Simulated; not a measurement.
**I: levels along high-symmetry lines**

```
I
1.0
     3.46358    0.00000    0.00000
     0.00000    3.46358    0.00000
     0.00000    0.00000    3.46358
I
1
Direct
  0.00000 0.00000 0.00000
```

The cell was built from the sc type and relaxed in the same program, and has space group Pm-3m; it needn't be a known or the stable phase.

Spin–orbit coupling is left out, though it moves levels of the heavy atoms by tenths of an eV or more.

Theory: DFT, r2SCAN, all-electron LAPW, scalar-relativistic.

Sampling and basis: a Γ-centred 13×13×13 k mesh, Fermi–Dirac smearing of 0.05 eV, basis error target 0.5 meV/atom, no spin polarisation.

Points in fractions of the reciprocal vectors of this cell: Γ (0, 0, 0), X (0, 0.5, 0), M (0.5, 0.5, 0), R (0.5, 0.5, 0.5). The path joins them by straight lines in the order Γ–X–M–Γ–R–X–R–M; legs that retrace an earlier one aren't tabulated. Energies are in eV from the Fermi level.

Task: Metal or insulator at this level of theory?

Result: No gap opens: metallic or semimetallic.

Task: Tabulate bands 10 to 15, counted from the lowest band of the run, along the path.

Result: 
```csv
k (1/Å),point,band 10,band 11,band 12,band 13,band 14,band 15
0.00,Γ,-13.95,-0.17,-0.17,-0.17,6.00,7.14
0.18,,-13.88,-0.84,-0.11,-0.11,6.30,7.23
0.36,,-13.69,-2.20,0.05,0.05,6.75,7.49
0.54,,-13.42,-3.50,0.26,0.26,7.34,7.89
0.73,,-13.18,-4.42,0.44,0.44,8.08,8.29
0.91,X,-13.07,-4.76,0.52,0.52,8.49,8.65
1.09,,-13.01,-4.68,-0.09,0.57,8.63,8.66
1.27,,-12.81,-4.48,-1.35,0.72,6.91,8.95
1.45,,-12.55,-4.19,-2.61,0.91,5.47,9.41
1.63,,-12.31,-3.93,-3.50,1.08,4.50,9.93
1.81,M,-12.21,-3.82,-3.82,1.15,4.16,10.21
2.07,,-12.41,-3.62,-3.59,1.01,4.85,9.65
2.33,,-12.89,-3.00,-2.92,0.67,6.66,8.65
2.58,,-13.42,-1.99,-1.89,0.26,7.39,8.93
2.84,,-13.81,-0.81,-0.75,-0.05,6.63,7.73
3.10,Γ,-13.95,-0.17,-0.17,-0.17,6.00,7.14
3.41,,-13.74,-0.77,-0.69,-0.69,7.12,8.23
3.73,,-13.16,-1.76,-1.65,-1.65,8.22,10.34
4.04,,-12.37,-2.48,-2.42,-2.42,6.83,8.26
4.35,,-11.65,-2.87,-2.86,-2.86,6.00,6.62
4.67,R,-11.36,-3.00,-3.00,-3.00,6.05,6.05
4.92,,-11.56,-3.19,-2.77,-2.77,5.84,6.29
5.18,,-12.03,-3.66,-2.12,-2.11,5.97,7.00
5.44,,-12.55,-4.20,-1.12,-1.11,6.82,8.17
5.69,,-12.94,-4.61,-0.03,-0.02,8.31,9.45
5.95,X,-13.07,-4.76,0.52,0.52,8.49,8.65
7.23,R,-11.36,-3.00,-3.00,-3.00,6.05,6.05
7.41,,-11.46,-3.09,-3.09,-2.68,5.71,6.39
7.60,,-11.69,-3.32,-3.32,-1.81,5.11,7.34
7.78,,-11.96,-3.57,-3.57,-0.59,4.60,8.80
7.96,,-12.15,-3.76,-3.76,0.60,4.27,10.64
8.14,M,-12.21,-3.82,-3.82,1.15,4.16,10.21
```

Run time: the run behind this needed 6.7 s of wall time on one thread (processor not recorded). The program was a development build.
